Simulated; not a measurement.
Level of theory: DFT PBE, scalar-relativistic, plane waves, PAW. Settings: cutoff 420 eV, Γ-centred meshes spaced at most about 0.3 Å⁻¹ (2π included), Gaussian smearing. No spin polarisation.

All energies are static (0 K, no zero-point motion).

Two forms of Be3Zn2O5 were relaxed alike.

A.

Space group R-3m:H (No. 166). a = 2.756 Å, b = 2.756 Å, c = 35.010 Å, α = 90.00°, β = 90.00°, γ = 120.00°
```tsv
atom	site	symmetry	x	y	z
Be	6c	3m	0.3333	0.6667	0.0597
Be	3a	-3m	0.0000	0.0000	0.0000
Zn	6c	3m	0.0000	0.0000	0.2053
O	3b	-3m	0.3333	0.6667	0.1667
O	6c	3m	0.0000	0.0000	0.0883
O	6c	3m	0.6667	0.3333	0.0298
```

B.

Space group I4/mmm (No. 139). a = 2.917 Å, b = 2.917 Å, c = 19.020 Å, α = 90.00°, β = 90.00°, γ = 90.00°
```csv
atom,site,symmetry,x,y,z
Be,4e,4mm,0.5000,0.5000,0.0848
Be,2a,4/mmm,0.0000,0.0000,0.0000
Zn,4e,4mm,0.0000,0.0000,0.1911
O,4e,4mm,0.5000,0.5000,0.1845
O,4e,4mm,0.5000,0.5000,0.4155
O,2b,4/mmm,0.5000,0.5000,0.0000
```

Question: Which would you expect to be lower, and how large is the difference?

Answer: B is lower, by 11 meV/atom. A has Be and Zn ordered on rock salt sites, space group R-3m (No. 166), 7.7 Å³/atom and a gap of 2.62 eV on its mesh; B has Be and Zn ordered on rock salt sites, space group I4/mmm (No. 139), 8.1 Å³/atom and a gap of 2.28 eV. Counting O atoms around Be and Zn (those within 1.25 times the shortest such distance or 1.15 times the sum of covalent radii, 1.27 where that leaves under three; a plus sign parts nearer from farther groups; a slash parts the counts of unlike sites), A has Be 6, Zn 6 and B has Be 1+1/2, Zn 5+1. The lower one is the more open, so pressure narrows the difference. In A, around Be on a site of symmetry 3m lie 6 O at 1.88–1.91 Å; around Zn lie 6 O at 2.09–2.11 Å; O on a site of symmetry -3m has 6 Zn at 2.09 Å; 3 more sites not described. In B, Be on a site of symmetry 4mm has 1 O at 1.61 Å, 1 O at 1.90 Å and 4 O at 2.06 Å; around Zn lie 5 O at 2.03–2.07 Å and 1 O at 2.37 Å; O on a site of symmetry 4mm has 1 Be at 1.90 Å, 4 Zn at 2.07 Å and 1 Zn at 2.37 Å; 3 more sites not described. Both come from invented guesses.

Kohn–Sham gaps at this level usually fall short of measured ones. Cells relaxed within their symmetry can be saddle points.
